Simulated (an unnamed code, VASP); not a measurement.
# Si (Sigma25 (430)[001] symmetric tilt boundary in Si): VASP beside the unnamed code

One calculation is typed for both programs; each brings its own data sets. How far apart do they land? The cell is taken from a series of runs on this material, whose earlier steps may have relaxed, scaled, displaced or heated it; both programs get it as it stands.

Method: plane waves, with VASP 6.6.1 beside it; r2SCAN, in the unnamed code.

### 1. The structure

The cell holds 76 atoms: 76 Si. Its edges and angles: a = 5.469 Å, b = 13.943 Å, c = 21.320 Å, α = 90.0°, β = 90.0°, γ = 101.3°. It derives from Si. Two grains of Si, one the mirror image of the other in the boundary plane, two boundaries a cell; of 6 trial joints (lateral shifts, openings, close atoms taken out) the lowest after a short relaxation with the MACE-MP-0b2 potential was kept (shift [0, 0] of the surface cell, opening 0.00 A, one of each pair under 1.42 A removed), then its atoms and the cell's length along the normal were relaxed with that potential. Lattice constants are starting values near those of PBE. The structure's axis is c.

### 2. VASP: single point, r2SCAN

A single point takes one fixed geometry, so differences don't come from the geometry; what else differs is listed under the comparison.

Lines of VASP's logs that name or quote its potential files are left out.

Contents of INCAR:

```
SYSTEM = Si
PREC = Accurate
ENCUT = 440
EDIFF = 1E-06
NELM = 120
ISMEAR = -1
SIGMA = 0.025
LREAL = Auto
ALGO = Normal
METAGGA = R2SCAN
LASPH = .TRUE.
NBANDS = 205
LORBIT = 11
LWAVE = .FALSE.
LCHARG = .FALSE.
ISIF = 2
GGA_COMPAT = .FALSE.
EFERMI = MIDGAP
LMIXTAU = .TRUE.
```

Contents of POSCAR:

```
Si
1.0
    5.4690000000      0.0000000000      0.0000000000
   -2.7345000000     13.6725000000      0.0000000000
    0.0000000000      0.0000000000     21.3204300000
Si
76
Direct
    0.7638600000      0.4527100000      0.0091600000
    0.8139600000      0.9603600000      0.0496400000
    0.5653000000      0.1671000000      0.9925100000
    0.9027700000      0.3038600000      0.0001400000
    0.3943600000      0.8727200000      0.0553000000
    0.4391500000      0.4521900000      0.0816100000
    0.1549300000      0.5570100000      0.0453000000
    0.7278200000      0.7886500000      0.0488400000
    0.1515000000      0.3032400000      0.0914800000
    0.2022800000      0.8914600000      0.1490900000
    0.0467600000      0.0326900000      0.1323400000
    0.3549000000      0.1666300000      0.0972200000
    0.8790200000      0.7530200000      0.1482500000
    0.9083100000      0.3321700000      0.1808400000
    0.7132600000      0.4735900000      0.1706400000
    0.0436000000      0.6102900000      0.1507100000
    0.5941400000      0.1899500000      0.1931000000
    0.6359200000      0.7653400000      0.2383000000
    0.4802000000      0.9103100000      0.2322100000
    0.7844200000      0.0547800000      0.2168700000
    0.3020800000      0.6291500000      0.2466900000
    0.3488500000      0.2089400000      0.2838400000
    0.1655600000      0.3502800000      0.2728800000
    0.4870600000      0.4925400000      0.2631200000
    0.0411500000      0.0695500000      0.3073100000
    0.0852800000      0.6501700000      0.3440300000
    0.9001200000      0.7866700000      0.3277100000
    0.2237300000      0.9285200000      0.3196200000
    0.7510100000      0.5139400000      0.3524700000
    0.7950500000      0.0879700000      0.3976200000
    0.6071000000      0.2232900000      0.3739600000
    0.9063800000      0.3692100000      0.3603600000
    0.4806800000      0.9466700000      0.4110200000
    0.5094200000      0.5253600000      0.4428100000
    0.3449900000      0.6682400000      0.4396400000
    0.6750000000      0.8052900000      0.4204900000
    0.1733500000      0.3879300000      0.4456700000
    0.2391100000      0.9767200000      0.5002000000
    0.0369900000      0.1131000000      0.4925200000
    0.3429600000      0.2475700000      0.4574000000
    0.9504200000      0.8278600000      0.5092900000
    0.7376800000      0.0328800000      0.9575300000
    0.4260900000      0.8926500000      0.9456200000
    0.5096600000      0.4749800000      0.9203000000
    0.3168400000      0.6114600000      0.9397100000
    0.6239100000      0.7552400000      0.9428700000
    0.1739000000      0.3332500000      0.9110400000
    0.1774400000      0.9108300000      0.8601800000
    0.0242100000      0.0562800000      0.8739000000
    0.3474500000      0.1921800000      0.8976200000
    0.8776200000      0.7656700000      0.8526100000
    0.9357200000      0.3518300000      0.8196000000
    0.7532200000      0.4931300000      0.8276100000
    0.0756300000      0.6299100000      0.8439500000
    0.6122700000      0.2101200000      0.8074600000
    0.6353400000      0.7875500000      0.7631800000
    0.4559600000      0.9293200000      0.7729900000
    0.7806400000      0.0713300000      0.7837900000
    0.3134800000      0.6504700000      0.7466300000
    0.3711400000      0.2256900000      0.7169800000
    0.2106100000      0.3693600000      0.7324600000
    0.5114400000      0.5146700000      0.7379600000
    0.0458000000      0.0898200000      0.6934000000
    0.0740300000      0.6702000000      0.6505400000
    0.8804600000      0.8062300000      0.6708000000
    0.2173100000      0.9480600000      0.6809500000
    0.7681900000      0.5262700000      0.6481300000
    0.8289400000      0.1133000000      0.5975600000
    0.6548600000      0.2468700000      0.6324900000
    0.9532700000      0.3882400000      0.6489200000
    0.4882300000      0.9771100000      0.5915600000
    0.5848700000      0.4904300000      0.5485700000
    0.2360500000      0.7238000000      0.5451300000
    0.6266500000      0.8281500000      0.5818500000
    0.1672300000      0.4062700000      0.5555800000
    0.5011200000      0.3194200000      0.5490800000
```

Contents of KPOINTS:

```
Automatic mesh
0
Gamma
6 2 1
0 0 0
```

PAW data sets: Si (PBE family, release 64).

Started as:

```
$ export OMP_NUM_THREADS=3
$ mpirun -np 1 vasp_std
```

Numbers of over 12 decimals in the logs are rounded to 6 here.

The log of the run:

```text
[banner, memory and clock lines left out]
running    1 mpi-ranks, on    1 nodes
[...]
Offloading initialized ...    1 GPUs detected
[...]
|                                                                             |
|               ----> ADVICE to this user running VASP <----                  |
|                                                                             |
|     You enforced a specific xc type in the INCAR file but a different       |
|     [... a line on the potential file left out ...]
|     I HOPE YOU KNOW WHAT YOU ARE DOING!                                     |
|                                                                             |

 LDA part: xc-table for (None), standard interpolation
|                                                                             |
|           W    W    AA    RRRRR   N    N  II  N    N   GGGG   !!!           |
|           W    W   A  A   R    R  NN   N  II  NN   N  G    G  !!!           |
|           W    W  A    A  R    R  N N  N  II  N N  N  G       !!!           |
[...]
|                                                                             |
|        The reciprocal lattice is base centered orthorhombic,                |
|        whereas your k-lattice is simple monoclinic.                         |
|                                                                             |
|     Results are often still useful ...                                      |
|                                                                             |

 POSCAR, INCAR and KPOINTS ok, starting setup
[...]
entering main loop
       N       E                     dE             d eps       ncg     rms          rms(c)
DAV:   1     0.452355322286E+03    0.45236E+03   -0.10728E+05  3280   0.111E+03
DAV:   2    -0.625729504627E+03   -0.10781E+04   -0.10164E+04  3920   0.176E+02
DAV:   3    -0.701608375667E+03   -0.75879E+02   -0.74472E+02  4072   0.413E+01
DAV:   4    -0.703572829373E+03   -0.19645E+01   -0.19476E+01  4032   0.795E+00
[...]
DAV:  14    -0.657203081942E+03    0.15749E-04   -0.36112E-04  3992   0.427E-02    0.613E-02
DAV:  15    -0.657203074654E+03    0.72880E-05   -0.11663E-04  3816   0.181E-02    0.491E-02
DAV:  16    -0.657203074983E+03   -0.32951E-06   -0.34524E-06  3104   0.383E-03
   1 F= -.65720307E+03 E0= -.65720307E+03  d E =-.336628E-08
```

Parts of OUTCAR (step 2):

```text
  FREE ENERGIE OF THE ION-ELECTRON SYSTEM (eV)
  ---------------------------------------------------
  free  energy   TOTEN  =      -657.2030749833 eV

  energy  without entropy=     -657.2030749799  energy(sigma->0) =     -657.20307498
```

The run ends at a pressure of -2.27 GPa, with forces up to 0.30 eV/Å.

(Continued in part 2 of 2.)

[Lines on the potential files, build, host, timing and source positions are cut from VASP's logs without a mark.]

[Logs are printed without paths, hosts, clocks, repeated set-up lines and the standing remarks that a program may print on its own settings, such as how far it seeks lower states.]

[Hosts, paths, dates, database ids (printed as entryN), source tags and the programs' standing remarks are cut or masked in the printed files.]

[VASP runs that did not converge can be left out without a line of their own.]
